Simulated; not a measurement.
**Yb vacancy in YbSn3, calculated**

Computed with a plane-wave PAW code (scalar-relativistic, PAW set soft_2): PBEsol, no spin polarisation, 420 eV cutoff, k-mesh 2×2×2 shifted by half a step.

The relaxed host crystal (no gap at this level of theory):

```yaml
crystal:
  lattice:
    - [4.63329, 0.00000, 0.00000]
    - [0.00000, 4.63329, 0.00000]
    - [0.00000, 0.00000, 4.63329]
  atoms:
    - { symbol: Yb, position: [0.00000, 0.00000, 0.00000] }
    - { symbol: Sn, position: [0.00000, 0.50000, 0.50000] }
    - { symbol: Sn, position: [0.50000, 0.50000, 0.00000] }
    - { symbol: Sn, position: [0.50000, 0.00000, 0.50000] }
```

Supercell of 32 atoms, rows of the matrix [[0,-2,0],[2,0,0],[0,0,2]] times the cell vectors; Yb vacancy at (0.000, 0.000, 0.000) in fractions of the cell above. Atoms are relaxed at the host's cell, from a start shaken by 0.05 Å near the defect. The cell loses 1 of its 8 Yb, so this is a heavily defective crystal.

**Question.** How does the lattice relax around the defect?

**Answer.** Distances from the empty Yb site (Å), by shell of the perfect crystal:

```
shell  perfect crystal  relaxed, charge 0
12 Sn             3.28               3.20
```

```json
{"charge": "0", "gap of the cell on the mesh (eV)": "0.62"}
```

Formation energy of the neutral defect: 1.69 eV, taking atoms from and to the elements' standard states (no corrections for gases), so it belongs to those chemical potentials alone.

Relaxed cell at charge 0:

```
YbSn3 V_Yb charge 0
1.0
     0.0000   -9.2666    0.0000
     9.2666    0.0000    0.0000
     0.0000    0.0000    9.2666
Yb Sn
7 24
Direct
  0.4995 0.5008 0.9992
  0.9996 0.5007 0.4992
  0.9995 0.5007 0.9992
  0.4996 0.0008 0.4992
  0.4995 0.0007 0.9992
  0.9995 0.0007 0.4992
  0.9996 0.0008 0.9991
  0.2495 0.0008 0.2490
  0.2495 0.0008 0.7492
  0.7497 0.0010 0.2490
  0.7496 0.0010 0.7493
  0.2556 0.5010 0.2552
  0.2558 0.5011 0.7431
  0.7435 0.5007 0.2552
  0.7435 0.5008 0.7430
  0.2495 0.2506 0.9990
  0.2558 0.2570 0.4990
  0.7497 0.2505 0.9990
  0.7434 0.2570 0.4990
  0.2494 0.7510 0.9992
  0.2558 0.7447 0.4990
  0.7497 0.7510 0.9990
  0.7434 0.7445 0.4990
  0.9998 0.2505 0.2490
  0.9998 0.2506 0.7492
  0.4995 0.2570 0.2553
  0.4995 0.2571 0.7429
  0.9995 0.7509 0.2491
  0.9996 0.7510 0.7493
  0.4999 0.7447 0.2553
  0.4998 0.7447 0.7430
```

Caveats: 4f shell without a U, which puts 4f levels too near the Fermi level; small supercell, so energies and levels can be off by tenths of an eV; one random start near the defect, so other minima are possible.

Wall time of the runs, where recorded: PBEsol single point (32 atoms), 5 s; PBEsol cell relaxation (4 atoms), 6.3 s; PBEsol relaxation (31 atoms), 2.6 min. They ran on 8 threads of Arm Neoverse V2. Launch command: `dft run input.yaml --threads 8 --pin off --max-ram 14336MiB --backend cpu --events-out ev --progress --plain --runs-dir out`. Each time covers all that its run computed. The machines were shared with other jobs. The program was a development build.
